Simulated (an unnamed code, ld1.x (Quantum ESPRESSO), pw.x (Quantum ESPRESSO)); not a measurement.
**From atom to crystal: TM potential for Li**

| Item | Value |
| --- | --- |
| Element | Li |
| Generator | ld1.x (Quantum ESPRESSO) 7.5 |
| Type | norm-conserving Troullier–Martins (Kleinman–Bylander form) |
| Functional | PBE |
| Relativity | scalar-relativistic |
| Frozen core | [He] |
| Valence charge | 1 |
| Reference configuration | 2s0.5 2p0.5 |
| Partial waves | 2s (bound): rc 2.35 bohr; 2p (bound): rc 4.20 bohr |
| Local potential | all-electron potential smoothed inside 2.40 bohr (lloc = -1) |
| Core correction | a·sin(br)/r model core inside 1.45 bohr |

Crystal test: bcc Li in pw.x 7.5, no spin, 13³ k-points, Fermi–Dirac smearing 0.01 Ry, cutoffs 50/200 Ry. The reference is all-electron LAPW (unnamed code) with the same functional, mesh and smearing; V0 and B0 come from Birch–Murnaghan fits to the pressures at five volumes. Errors are pseudo minus all-electron; Δ is the rms difference of the E(V) curves that follow from these fits, minima aligned, over ±6 % about the mean V0. Mesh and smearing are coarse, so the numbers serve the comparison and aren't converged zero-temperature values; the lattice is a test structure that the element need not adopt.

```json
{"V (Å³/atom)": "19.352", "P all-electron (GPa)": "0.71", "P pseudo (GPa)": "-0.11"}
{"V (Å³/atom)": "19.862", "P all-electron (GPa)": "0.30", "P pseudo (GPa)": "-0.42"}
{"V (Å³/atom)": "20.371", "P all-electron (GPa)": "-0.05", "P pseudo (GPa)": "-0.71"}
{"V (Å³/atom)": "20.880", "P all-electron (GPa)": "-0.38", "P pseudo (GPa)": "-0.96"}
{"V (Å³/atom)": "21.390", "P all-electron (GPa)": "-0.67", "P pseudo (GPa)": "-1.19"}
```

All-electron: a0 = 3.436 Å (V0 = 20.29 Å³/atom), B0 = 13.8 GPa.

Pseudopotential: mean pressure error (GPa): -0.66. The pressure does not cross zero within the volumes sampled, so no fit is given. The largest radius (4.20 bohr) exceeds half the bond length (2.82 bohr), so the spheres overlap, which is one possible source of error among others. This is a poor potential for the solid.

Q: At the middle volume, how do free energy and pressure move when the wave cutoff is lowered (ecutrho kept at four times it)?

A:

| cutoff (Ry) | shift of F (meV/atom) | shift of P (GPa) |
| --- | --- | --- |
| 22 | +1.0 | +0.01 |
| 30 | +0.6 | -0.00 |
| 40 | +0.1 | -0.00 |

The run at the middle volume (84 k-points, 4 iterations) took about 2.7 s on one core of a shared host (Intel(R) Xeon(R) Platinum 8488C, 192 threads, 744 GiB, load 53).
